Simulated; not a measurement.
# Structures of Sn3H: which is lowest?

Plane-wave DFT with scalar-relativistic PAW potentials, cutoff 420 eV, Γ-centred meshes chosen by cell and gap, Gaussian smearing with energies taken to zero width. Every cell was relaxed (cell and atoms) in a run of its own, within the symmetry of its start. Functional: PBE.

Relaxed structures (starts from databases or built by putting these elements on another compound's sites):
A. P6_3/mmc, 8 atoms in the computed cell, a = 6.382 Å, c = 5.154 Å; sites (symmetry × multiplicity) Sn mm2 × 6, H -6m2 × 2; start: built
B. R-3c, 8 atoms in the computed cell, a = 6.124 Å, c = 16.084 Å; sites (symmetry × multiplicity) Sn .2 × 18, H -3. × 6; start: built
C. I4/mmm, 4 atoms in the computed cell, a = 5.075 Å, c = 7.159 Å; sites (symmetry × multiplicity) Sn -4m2 × 4 + 4/mmm × 2, H 4/mmm × 2; start: built

Question: Rank them by energy. Could pressure change the order?

Answer:
```tsv
structure	group	E − E(lowest) (meV/atom)	V (Å³/atom)	gap on mesh (eV)
B	R-3c	0.0	21.77	0.00
C	I4/mmm	136	23.04	0.00
A	P6_3/mmc	168	22.72	0.00
```

B is lowest, 136 meV/atom under C. The lowest is also the densest of these, so pressure wouldn't bring one of the others in at first order. Other structures may lie lower than all of these, and vibrations aren't counted.

Run times: 3 timed runs behind this (PBE cell relaxation; inputs of 4 to 8 atoms) took 2.7 to 8.1 min of wall time each, on one thread of Arm Neoverse V1 or Intel Xeon Platinum 8259CL (Skylake/Cascade Lake). Launch command: `dft run input.yaml --threads 1 --pin off --max-ram 2560MiB --backend cpu --events-out ev --progress --plain --runs-dir out`. The hosts were shared, and the program was a development build.
